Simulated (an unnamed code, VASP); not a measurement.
# Two plane-wave programs on CuO

```
CELL_PARAMETERS angstrom
3.39908 0.00000 0.00000
0.00000 3.39908 0.00000
0.00000 0.00000 4.23187
ATOMIC_POSITIONS crystal
Cu 0.00000 0.50000 0.00000
Cu 0.50000 0.00000 0.50000
O 0.00000 0.00000 0.25000
O 0.00000 0.00000 0.75000
```

Measurements of this composition are mostly on another form, of space group No. 15.

Alike in both runs: task single point; functional PBE; k mesh 8 × 8 × 6; occupations fermi-dirac, width 0.05 eV; no spin polarisation.

|  | VASP | unnamed code |
| --- | --- | --- |
| version | VASP 6.6.1 | unnamed code |
| potentials or method | VASP PAW PBE potentials, release 64 (Cu, O) | unnamed-code PAW |
| plane-wave cutoff (eV) | 520 | 420 |
| valence electrons in the cell | 34 | 50 |

|  | VASP | unnamed code | unnamed code less VASP |
| --- | --- | --- | --- |
| gap on the k mesh at the Fermi level (eV) | none | none | - |
| pressure (GPa) | 0.1 | -0.4 | -0.47 |
| largest component of the traceless stress (GPa) | 24.85 | 25.37 | +0.522 |

A gap of «none» marks a metal or a gap that the smearing closes. The two sets of potentials don't hold the same shells in valence.

Caveats: the run has no spin polarisation; semilocal functionals often make such compounds metallic where correlation or magnetic order opens a gap, which also shifts bond lengths; the pressure holds a Pulay correction of +0.6 GPa for the finite cutoff (unnamed code).

Run times:

- unnamed code: 4.5 s of wall time on 2 threads of an AMD EPYC (Zen 3), started by `dft run input.yaml --threads 2 --pin off --max-ram 5632MiB --backend cpu --events-out ev --progress --plain --runs-dir out`.

Each time is that of a single run on a shared host, so it is rough. A run may also have computed things that aren't shown. The unnamed code was a development build.
